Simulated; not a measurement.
All cells below were computed with r2SCAN (plane-wave PAW, no spin polarisation, atoms fixed as given).

**Question.** Which of them gave these results: no gap, pressure 6.4 GPa, largest force 0.89 eV/Å, largest positive Bader charge +0.71 e?
A.
CsTiO (500 eV, 7×7×7 mesh on the cell that ran, as a rule the primitive one, methfessel-paxton 0.1891 eV)
```
O Cs Ti
1.0
    -5.09098    0.00000    0.00000
     0.00000    0.00000    5.90478
     0.00000    5.12402    2.95239
O Cs Ti
2 2 2
Direct
  0.75000 0.13370 0.73420
  0.25000 0.86790 0.26580
  0.75000 0.67250 0.65500
  0.25000 0.32750 0.34500
  0.00000 0.00620 0.00000
  0.50000 0.00620 0.00000
```
B.
Si (500 eV, 8×8×8 mesh on the cell that ran, as a rule the primitive one, fermi-dirac 0.1 eV)
```cif
data_structure
_symmetry_space_group_name_H-M 'Fd-3m:1'
_symmetry_Int_Tables_number 227
_cell_length_a 5.4667
_cell_length_b 5.4667
_cell_length_c 5.4667
_cell_angle_alpha 90.000
_cell_angle_beta 90.000
_cell_angle_gamma 90.000
_cell_volume 163.37
loop_
_atom_site_label
_atom_site_type_symbol
_atom_site_symmetry_multiplicity
_atom_site_Wyckoff_symbol
_atom_site_fract_x
_atom_site_fract_y
_atom_site_fract_z
_atom_site_occupancy
Si1 Si 8 b 0.00000 0.00000 0.50000 1
```
C.
ZrGeSe (500 eV, 9×9×4 mesh on the cell that ran, as a rule the primitive one, fermi-dirac 0.1 eV)
```
Zr Se Ge
1.0
     3.72754    0.00000    0.00000
     0.00000    3.72754    0.00000
     0.00000    0.00000    8.24357
Zr Se Ge
2 2 2
Direct
  0.00000 0.50000 0.27600
  0.50000 0.00000 0.72400
  0.00000 0.50000 0.62200
  0.50000 0.00000 0.37800
  0.00000 0.00000 0.00000
  0.50000 0.50000 0.00000
```

**Answer.** A. The others gave ZrGeSe: no gap, 1.0 GPa; Si: gap 0.83 eV, -1.2 GPa.

Origins: ZrGeSe, a known structure type with other elements, at an estimated volume; Si, a known structure type with other elements, at an estimated volume; CsTiO, a known structure type with other elements, at an estimated volume. Caveats for one or more cells: many states at the Fermi level without spin polarisation, so a magnetic state may lie lower; correlation that this level lacks may open a gap in such a compound; wide smearing.

Timing: 3 timed runs behind this (inputs of 2 to 6 atoms) needed 20 s to 3.1 min of wall time each, on one thread (processor not recorded). The program was a development build.
